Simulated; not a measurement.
Suppose LaNbO takes space group P4/nmm (No. 129), with La on 2c; Nb on 2c; O on 2a. The guess for LaNbO was proposed by analogy with related compounds.

Computed with DFT PBE, scalar-relativistic, plane waves, PAW. Cutoff 420 eV, Γ-centred mesh, Gaussian smearing, no spin polarisation.

The zero of energy is the elements' standard structures at the same level (O₂ as a molecule); no fitted shifts are applied.

Question: Give the relaxed lattice parameters and positions.

Answer:

Space group P4/nmm:1 (No. 129). a = 3.837 Å, b = 3.837 Å, c = 8.916 Å, α = 90.00°, β = 90.00°, γ = 90.00°
```csv
atom,site,symmetry,x,y,z
La,2c,4mm,0.5000,0.0000,0.8511
Nb,2c,4mm,0.0000,0.5000,0.5475
O,2a,-4m2,0.5000,0.5000,0.0000
```

La has 4 O at 2.33 Å, 1 Nb at 3.55 Å, 8 La at 3.80–3.84 Å and 4 Nb at 3.83 Å; around Nb lie 4 Nb at 2.84 Å, 1 La at 3.55 Å, 4 La at 3.83 Å and 4 Nb at 3.84 Å; O is surrounded by 4 La at 2.33 Å and 4 O at 2.71 Å. Another local minimum with the same sites may exist.

Question: And its energy and gap?

Answer: The formation energy is −1.44 eV/atom and the gap on the 8×8×4 mesh of the 6-atom cell is 0 eV (a metal).

The last run used Gaussian smearing of 0.10 eV. The cell is a metal run without spin, though a test with spin on the coarse mesh kept 0.5 μB a cell, so a magnetic state probably lies lower. A structure relaxed within its symmetry needn't be a true minimum. Another cell of the same search, in P4/nmm, lies 272 meV/atom lower, so this cell isn't the stable form at this level.

Wall time of the runs with 6 atoms in the input, where recorded: PBE single point, 25 s; PBE cell relaxation (3 runs), 71 s to 2 min each. They ran on one thread of Arm Neoverse V1. Launch command: `dft run input.yaml --threads 1 --pin off --max-ram 2560MiB --backend cpu --events-out ev --progress --plain --runs-dir out`. Each time covers all that its run computed. The hosts were shared with other jobs. The program was a development build.
